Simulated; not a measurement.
An ordered 4-atom cell of AlBAs2 on the zincblende lattice (R3m) was put through the program (plane waves). It starts from the PBE minimum.

Starting structure:
```
CELL_PARAMETERS angstrom
1.85760 1.07249 6.23921
-1.85760 1.07249 6.23921
0.00000 -2.14497 6.23921
ATOMIC_POSITIONS crystal
B 0.99791 0.99791 0.99791
Al 0.49915 0.49915 0.49915
As 0.36638 0.36638 0.36638
As 0.88656 0.88656 0.88656
```

The output, standing remarks left out:
```
Pseudopotential: B, paw, valence charge 3, recommended cutoff 500 eV (meta_gga)
Pseudopotential: Al, paw, valence charge 3, recommended cutoff 500 eV (meta_gga)
Pseudopotential: As, paw, valence charge 15, recommended cutoff 500 eV (meta_gga)
Functional definition: r2SCAN
  parameter k0 = 0.174
  parameter k1 = 0.065
  parameter a1 = 4.9479
  exchange = r2scan_x(k0 = k0, k1 = k1, a1 = a1)
  correlation = r2scan_c
Crystal: 4 atoms, lattice volume = 74.581 Å³
Basis set: ecut = 500 eV, 1895 PW (Γ), FFT grids on a1−a2, a2, −a2+a3
Bands: 22, of which v1, the nominal top of the filled ones, is band 18 counted from 1 (17 counted from 0)
Symmetry: 6 space group operations
Space group: R3m (ITA 160)
k-points: 65 of 512 (time reversal used)
preconditioner: auto → Resta (q_TF=auto, 2.416 Å⁻¹)  ε∞=4.3  [insulator: Δε(μ)=0.782 eV  σ=0.020 eV  ℏωp=17.2 eV]
SCF 1 converged in 7 iterations: F = -10426.535798 eV  dr2 = 3.82e-8
relax step 1: F+E_penalty+E_count = -10426.53579821 eV  max|allowed force component| = 1.505e-1 eV/Å  Δτ_max = 0.0000 Å  P = -1.854 GPa  Ω = 74.581 Å³
SCF 2 converged in 5 iterations: F = -10426.545155 eV  dr2 = 3.46e-7
relax step 2: F+E_penalty+E_count = -10426.54515500 eV  max|allowed force component| = 7.220e-2 eV/Å  Δτ_max = 0.0094 Å  P = -0.182 GPa  Ω = 73.320 Å³
SCF 3 converged in 5 iterations: F = -10426.544887 eV  dr2 = 9.82e-8
relax step 3: F+E_penalty+E_count = -10426.54488677 eV  max|allowed force component| = 9.463e-2 eV/Å  Δτ_max = 0.0083 Å  P = +0.143 GPa  Ω = 73.064 Å³  (rejected)
SCF 4 converged in 9 iterations: F = -10426.545441 eV  dr2 = 1.89e-12
relax step 4: F+E_penalty+E_count = -10426.54544115 eV  max|allowed force component| = 1.687e-3 eV/Å  Δτ_max = 0.0036 Å  P = -0.001 GPa  Ω = 73.176 Å³
SCF 5 converged in 4 iterations: F = -10426.545325 eV  dr2 = 1.02e-11
relax step 5: F+E_penalty+E_count = -10426.54532500 eV  max|allowed force component| = 1.709e-3 eV/Å  Δτ_max = 0.0000 Å  P = -0.002 GPa  Ω = 73.176 Å³  (SCF on a basis re-selected at this cell)
Free energy (F): -10426.545325 eV
Fermi energy:    8.869051 eV
--- Forces (eV/Å), atoms counted from 1 ---
  atom   1  B       0.00000      0.00000    -0.00093
  atom   2  Al      0.00000      0.00000    -0.00061
  atom   3  As      0.00000      0.00000    -0.00018
  atom   4  As      0.00000      0.00000      0.00170
--- Stress (GPa, compression-positive) ---
       -0.002672       0.000000       0.000000
        0.000000      -0.002672       0.000000
        0.000000       0.000000       0.000239
  P = ⅓ Tr σ = -0.0017 GPa (-0.017 kbar)
--- Relaxed structure (4 steps of the walk, 3 accepted, 1 SCFs on fresh bases) ---
  F+E_penalty+E_count = -10426.54532500 eV   max|allowed force component| = 1.709e-3 eV/Å
  cell:  # Å, volume = 73.1755 Å³
    - [1.847173, 1.066466, 6.190992]
    - [-1.847173, 1.066466, 6.190992]
    - [0.000000, -2.132931, 6.190992]
  atoms:
    - { symbol: B, position: [0.997857, -0.002143, -0.002143] }
    - { symbol: Al, position: [0.499295, 0.499295, 0.499295] }
    - { symbol: As, position: [0.366694, 0.366694, 0.366694] }
    - { symbol: As, position: [0.886154, 0.886154, 0.886154] }
```

Question: What input produced it? Give the YAML.

Answer:
```yaml
crystal:
  # lattice and atoms as above
kpoints:
  mp_grid: { grid: [8, 8, 8] }
hamiltonian:
  xc: r2scan
scf:
  occupations: { method: fermi_dirac, width: 0.02 }
relax:
  f_tol: 0.005
  cell: {}
```
The relax steps with a changing cell volume need the relax block with cell. Keys that only write grids to files are left aside. This is the file that was run, less any keys that only write grids; thresholds and some counts can't be read off the log exactly.

Command: `dft run input.yaml --threads 2 --pin off --max-ram 2211MiB --backend cpu --events-out ev --progress --plain --runs-dir out`. It took 69 s on 2 threads of Arm Neoverse V1 (shared host); peak host memory 0.6 GiB.

(Calculated; spin-unpolarised; the phase may be known or hypothetical.)
